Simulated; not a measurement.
Level: PBEsol, collinear spin; 420 eV; 5×5×8 Γ-centred mesh; gaussian occupations (width 0.0172 eV); the program, fixed geometry.

Computed maps in the lattice plane spanned by a (left to right, 4.69 Å, 14 points from zero) and b (bottom to top, 4.69 Å, 14 points from zero), 90° apart, at height 0.000 along c. The fields are smooth PAW ones with compensation charges, not the true ones near nuclei.

Valence density. Digits on a logarithmic scale: 0 up to 0.03 e/Å³, each further digit a factor of 1.6, 9 from 1.3 e/Å³ up:
```
99964211345799
99853223678789
76542235899977
44322236999985
22222246999974
11233445799863
01356655566531
13689975443321
24799996422222
45899996322234
77799985322456
99878763223589
99975431124699
99974210124799
```

Question: The cell is RhO2. Which atoms lie within 0.2 Å of this plane, and where (fractions of a and b)?

Answer: Rh at (0.00, 0.00), O at (0.30, 0.30), O at (0.70, 0.70). The whole cell:
```
CELL_PARAMETERS angstrom
4.68953 0.00000 0.00000
0.00000 4.68953 0.00000
0.00000 0.00000 3.08267
ATOMIC_POSITIONS crystal
Rh 0.00000 0.00000 0.00000
Rh 0.50000 0.50000 0.50000
O 0.30400 0.30400 0.00000
O 0.69600 0.69600 0.00000
O 0.80400 0.19600 0.50000
O 0.19600 0.80400 0.50000
```

The state carries no moments; the state need not be the lowest.

Origin: a known structure type with other elements, at an estimated volume, so it need not be a known compound. Caveats: atoms or cell far from equilibrium.

The run behind this (6 atoms in its input) took 63 s (wall time) on one thread (processor not recorded). The program was a development build.
